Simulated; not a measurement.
The cell is Bi (buckled honeycomb monolayer); cell and atoms were relaxed with r2SCAN. The sheet's in-plane cell has a = 4.315 Å, b = 4.315 Å (γ = 120.0°), and its outermost atoms lie 1.71 Å apart along the normal. Around Bi lie 3 Bi at 3.02 Å.

```xyz
2
Lattice="4.3149 0.0000 0.0000 -2.1574 3.7368 0.0000 0.0000 0.0000 27.0531" Properties=species:S:1:pos:R:3 pbc="T T F"
Bi    0.0000    2.4912    8.4607
Bi    2.1574    1.2456   10.1659
```
The sheet repeats along a and b alone.

4 runs of the program on this cell differ in the functional (and in the settings that go with it). Levels are in eV from each run's valence top; v1 is the last filled band, c1 the first empty one.

Run A, mean stress -0.2 N/m (compression positive):
```tsv
point	v5	v3	v1	c1	c2	c3
Γ	-13.69	-0.85	0.00	1.59	3.79	3.79
M	-11.92	-3.51	-1.65	2.46	3.38	4.56
K	-11.10	-3.66	-2.25	2.48	4.37	4.37
```

Run B, mean stress -0.2 N/m (compression positive):
```tsv
point	v5	v3	v1	c1	c2	c3
Γ	-13.35	-0.80	0.00	1.22	3.24	3.24
M	-11.62	-3.35	-1.60	2.04	2.93	4.01
K	-10.83	-3.49	-2.15	2.04	3.89	3.89
```

Run C, mean stress -0.2 N/m (compression positive):
```tsv
point	v5	v3	v1	c1	c2	c3
Γ	-13.56	-0.79	0.00	1.03	3.16	3.16
M	-11.80	-3.40	-1.61	1.85	2.75	3.91
K	-10.99	-3.55	-2.18	1.87	3.72	3.72
```

Run D, mean stress -1.1 N/m (compression positive):
```tsv
point	v5	v3	v1	c1	c2	c3
Γ	-12.48	-0.75	0.00	0.54	2.59	2.59
M	-10.95	-3.11	-1.45	1.38	2.23	3.27
K	-10.24	-3.23	-1.98	1.38	3.09	3.09
```

Problem. Match the runs to LDA, r2SCANh, HSE06, PBE0.

Solution. A is PBE0, B is r2SCANh, C is HSE06, D is LDA. In order of the gap: LDA 0.54, HSE06 1.03, r2SCANh 1.22, PBE0 1.59 eV.

These are computed values for a spin-unpolarised cell that may be hypothetical; none is a measurement.

Spin-orbit coupling is left out; in compounds of Pb, Bi, Tl or Hg it can lower a gap by up to about 1 eV, split its edges or invert the bands.

The program warns that its thresholds are loose for a hybrid's stress.

The meshes of the hybrids are coarse, so their gaps aren't converged to the digits shown.

Wall-clock times with 2 atoms in the input: LDA single point, 6.7 s on 2 threads; PBE band structure, 8.5 s on 2 threads; PBE relaxation, 22 s on one NVIDIA H100 GPU, with 2 threads; r2SCAN relaxation, 29 s on one NVIDIA H100 GPU, with 2 threads; PBE0 single point, 42 s on one NVIDIA H100 GPU, with 2 threads; HSE06 single point, 56 s on one NVIDIA H100 GPU, with 2 threads; r2SCANh single point, 78 s on one NVIDIA H100 GPU, with 2 threads. They ran on 2 threads of AMD EPYC 7R13 (Zen 3), plus one NVIDIA H100 GPU for 5 of the runs. The times give a sense of scale, and aren't a controlled comparison. The hosts were shared, and the program was a development build.
